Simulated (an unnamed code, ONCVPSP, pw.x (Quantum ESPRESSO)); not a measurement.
From atom to crystal: ONCV potential for Re

| Property | Result |
| --- | --- |
| Element | Re (Z = 75) |
| Generator | ONCVPSP 4.0.1.1 (patched build) |
| Type | optimised norm-conserving Vanderbilt (ONCV) |
| Functional | PBEsol |
| Relativity | scalar-relativistic |
| Frozen core | [Kr] 4d10 4f14 |
| Valence charge | 15 |
| Reference configuration | 5s2 5p6 5d5 6s2 |
| Partial waves | 5s+6s: rc 1.90 bohr, ncon 3, nbas 6, qcut 5.4 1/bohr, 2 projectors; 5p: rc 2.05 bohr, ncon 4, nbas 7, qcut 8 1/bohr, 2 projectors, debl 1.4 Ha; 5d: rc 2.65 bohr, ncon 5, nbas 9, qcut 5.7 1/bohr, 2 projectors, debl 0.7 Ha |
| Local potential | polynomial inside 1.35 bohr (lpopt 3, dvloc0 0 Ha) |
| Core correction | Teter function, fcfact 2.25, rcfact 1.6 |

In the p channel the program set the typed energies aside and used -1.728, 0.250 Ha.

Crystal test: bcc Re in pw.x 7.5, no spin, 15³ k-points, Fermi–Dirac smearing 0.01 Ry, cutoffs 50/200 Ry. The reference is all-electron LAPW (unnamed code) with the same functional, mesh and smearing; V0 and B0 come from Birch–Murnaghan fits to the pressures at five volumes. Errors are pseudo minus all-electron; Δ is the rms difference of the E(V) curves that follow from these fits, minima aligned, over ±6 % about the mean V0. Mesh and smearing are coarse, so the numbers serve the comparison and aren't converged zero-temperature values; the lattice is a test structure that the element need not adopt.

```
V (Å³/atom)  P all-electron (GPa)  P pseudo (GPa)
     13.944                 22.77           17.10
     14.311                 11.06            6.00
     14.678                  0.85           -3.68
     15.045                 -8.06          -12.14
     15.412                -15.82          -19.50
```

All-electron: a0 = 3.087 Å (V0 = 14.71 Å³/atom), B0 = 377.2 GPa.

Pseudopotential: mean pressure error (GPa): -4.60; a0 (Å): 3.075; a0 error (%): -0.41; B0 error (%): +0.1; Δ (meV/atom): 14.8. The largest radius (2.65 bohr) exceeds half the bond length (2.52 bohr), so the spheres overlap, which is one possible source of error among others.

Q: At the middle volume, how do free energy and pressure move when the wave cutoff is lowered (ecutrho kept at four times it)?

A:

| cutoff (Ry) | shift of F (meV/atom) | shift of P (GPa) |
| --- | --- | --- |
| 22 | +1100.6 | -74.77 |
| 30 | +24.9 | -2.50 |
| 40 | +2.5 | -0.04 |

The run at the middle volume (120 k-points, 7 iterations) took about 20 s on one core of a shared host (Neoverse-N1, 64 threads, 124 GiB, load 57).
